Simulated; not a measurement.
Input and command of a plane-wave DFT calculation:

```yaml
crystal:
  lattice:
    - [4.6893588314, 0.0, 0.0]
    - [0.0, 4.6893588314, 0.0]
    - [0.0, 0.0, 4.6893588314]
  atoms:
    - { symbol: Mn, position: [0.0, 0.5, 0.25], spin: 0.58 }
    - { symbol: Mn, position: [0.0, 0.5, 0.75], spin: 0.58 }
    - { symbol: Mn, position: [0.25, 0.0, 0.5], spin: 0.58 }
    - { symbol: Mn, position: [0.75, 0.0, 0.5], spin: 0.58 }
    - { symbol: Mn, position: [0.5, 0.75, 0.0], spin: 0.58 }
    - { symbol: Mn, position: [0.5, 0.25, 0.0], spin: 0.58 }
    - { symbol: Nb, position: [0.0, 0.0, 0.0] }
    - { symbol: Nb, position: [0.5, 0.5, 0.5] }
basis:
  ecutwfc: 420
kpoints:
  mp_grid: { grid: [8, 8, 8] }
hamiltonian:
  xc: pbe
scf:
  occupations: { method: gaussian, width: 0.1 }
output:
  forces: true
  stress: true
  eigenvalues: true
  populations: true
  write_density: true
  write_potential: true
  elf: true
  volumetric_format: npy
magnetization:
  spin_polarized: true
relax:
  adjacent_minimum: "off"
  f_tol: 0.01
  max_steps: 80
  cell: { stress_tol: 0.05 }
```

```bash
dft run input.yaml --threads 1 --pin off --max-ram 2560MiB --backend cpu --events-out ev --progress --plain --runs-dir out
```

Processor: AMD EPYC 7B13 (Zen 3), 1 thread, on a host shared with other jobs.

**Question.** How long does it run, and how much memory does it take?

**Answer.** About 2.1 min on 1 thread of AMD EPYC 7B13 (Zen 3), on a shared host, peak memory 0.75 GiB. It solves 72 bands at 35 k points (the mesh reduced by the symmetry that the task leaves, which can be less than the crystal's) with about 2007 plane waves (on the last cell), in 36 SCF iterations over 4 ionic steps.
